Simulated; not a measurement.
## Formation energy of LaSi (FeB-type structure)

Computed with an electronic-structure code (plane waves, PAW, 420 eV cutoff): PBE, scalar-relativistic, no spin polarisation, 4×8×6 k-mesh, Gaussian smearing of 0.05 eV. The datasets are the program's generated set soft_2.

The start was a prototype's sites filled with these elements; the Crystallography Open Database holds the compound in this structure.

The structure is orthorhombic, space group Pnma (No. 62). Conventional cell: a = 8.454 Å, b = 4.011 Å, c = 6.059 Å, α = 90.00°, β = 90.00°, γ = 90.00°. Around La (site symmetry m) lie 7 Si at 3.15 to 3.30 Å. Si (site symmetry m) is surrounded by 2 Si at 2.52 Å. (Neighbours are counted to 15 % beyond the shortest distance.)

The elements were computed in their standard states with the same datasets, cutoff and functional. Total energies depend on the potentials used, so only differences within one code and one set of settings carry meaning.

Energy of the relaxed cell (8 atoms, smearing extrapolated to zero): -27549.516 eV. Elements, in eV/atom: La -6250.096, Si -635.810.

Problem. What is the formation energy?

Solution. [-27549.516 − (4 × -6250.096 + 4 × -635.810)] / 8 = -0.74 eV/atom, or -71 kJ per mole of atoms.

The value is for 0 K, without zero-point energy. A negative value shows stability against the elements alone, not against other compounds or structures.

No spin–orbit coupling, a notable omission for heavy elements.

Time and hardware: the PBE single point behind this (8 atoms in its input) took 68 s of wall time on 4 threads of Arm Neoverse V1, with a peak memory of 1.5 GiB. Command: `dft run input.yaml --threads 4 --pin off --max-ram 8192MiB --backend cpu --events-out ev --progress --plain --runs-dir out`. The host was shared, and the program was a development build.
